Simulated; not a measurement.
Theory: DFT PBE, scalar-relativistic, plane waves, PAW. Settings: cutoff 420 eV, Γ-centred meshes spaced at most about 0.3 Å⁻¹, and about 0.25 Å⁻¹ or finer for metals (2π included), Gaussian smearing. No spin polarisation.

All energies are static (0 K, no zero-point motion).

Question: Which of these relaxed structures of LuBeSi₄ is the lowest in energy?
A.

```
Lu Be Si
1.0
     0.00000    3.57653    3.57653
     3.57653    0.00000    3.57653
     3.57653    3.57653    0.00000
Lu Be Si
1 1 4
Direct
  0.00000 0.00000 0.00000
  0.25000 0.25000 0.25000
  0.62394 0.62394 0.12818
  0.62394 0.12818 0.62394
  0.12818 0.62394 0.62394
  0.62394 0.62394 0.62394
```

B.

```
Lu Be Si
1.0
     0.00000    4.04677    4.04677
     4.04677    0.00000    4.04677
     4.04677    4.04677    0.00000
Lu Be Si
1 1 4
Direct
  0.25000 0.25000 0.25000
  0.00000 0.00000 0.00000
  0.44181 0.85273 0.85273
  0.85273 0.44181 0.85273
  0.85273 0.85273 0.44181
  0.85273 0.85273 0.85273
```

C.

```
Lu Be Si
1.0
     3.66172    0.00000    0.00000
     0.00000    3.66172    0.00000
     0.00000    0.00000    7.35830
Lu Be Si
1 1 4
Direct
  0.00000 0.00000 0.50000
  0.50000 0.50000 0.00000
  0.00000 0.50000 0.80097
  0.50000 0.00000 0.80097
  0.00000 0.50000 0.19903
  0.50000 0.00000 0.19903
```

D.

```
Lu Be Si
1.0
     3.11485    0.00000    0.00000
    -1.55742    2.69754    0.00000
     0.00000    0.00000   11.47001
Lu Be Si
1 1 4
Direct
  0.00000 0.00000 0.00000
  0.00000 0.00000 0.50000
  0.66667 0.33333 0.79485
  0.66667 0.33333 0.36165
  0.33333 0.66667 0.63835
  0.33333 0.66667 0.20515
```

Answer: C. The next of these, A, lies 165 meV/atom higher. Forms: C P4/mmm; A F-43m; D P-3m1; B F-43m. Counting Si atoms around Be and Lu (those within 1.25 times the shortest such distance or 1.15 times the sum of covalent radii; the shortest distance is added where it exceeds 1.18 times the sum of covalent radii): C has Lu 8, Be 8; A has Lu 12, Be 12 from 3.0 Å; D has Lu 6, Be 6; B has Lu 12, Be 4. A holds Si–Si bonds in all directions (shortest 2.51 Å); D holds Si–Si nets (shortest 2.54 Å); B holds Si–Si units of three or more atoms (shortest 2.35 Å) (bonds between like non-metal atoms; other contacts aren't counted). All come from invented guesses.

Cells relaxed within their symmetry can be saddle points. Some candidate types were left out of the draw beforehand, so a known form may be missing.
